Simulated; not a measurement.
## Structures of SrBr3: which is lowest?

Plane-wave DFT with scalar-relativistic PAW potentials, cutoff 420 eV, Γ-centred meshes chosen by cell and gap, Gaussian smearing with energies taken to zero width. Every cell was relaxed (cell and atoms) in a run of its own, within the symmetry of its start. Functional: PBE.

Relaxed structures (starts from databases or built by putting these elements on another compound's sites):
A. P4/mmm, 4 atoms in the computed cell, a = 5.092 Å, c = 4.558 Å; sites (symmetry × multiplicity) Sr 4/mmm × 1, Br 4/mmm × 1 + mmm. × 2; start: built
B. Pm-3n, 8 atoms in the computed cell, a = 6.122 Å; sites (symmetry × multiplicity) Sr m-3. × 2, Br -4m.2 × 6; start: built
C. Pm-3m, 4 atoms in the computed cell, a = 4.910 Å; sites (symmetry × multiplicity) Sr m-3m × 1, Br 4/mm.m × 3; start: built

Q: Rank them by energy. Could pressure change the order?

A:
| structure | group | E − E(lowest) (meV/atom) | V (Å³/atom) | gap on mesh (eV) |
| --- | --- | --- | --- | --- |
| B | Pm-3n | 0.0 | 28.68 | 0.00 |
| A | P4/mmm | 197 | 29.55 | 0.00 |
| C | Pm-3m | 202 | 29.59 | 0.00 |

B is lowest, 197 meV/atom under A. The lowest is also the densest of these, so pressure wouldn't bring one of the others in at first order. Other structures may lie lower than all of these, and vibrations aren't counted.

Spin polarisation was left out, and a magnetic state may lie lower.

Cost: 3 timed runs behind this (PBE cell relaxation; inputs of 4 to 8 atoms) took 31 s to 2.7 min of wall time each, on one thread of Arm Neoverse V1 or Arm Neoverse V2. Launch command: `dft run input.yaml --threads 1 --pin off --max-ram 2560MiB --backend cpu --events-out ev --progress --plain --runs-dir out`. The hosts were shared with other jobs. The program was a development build.
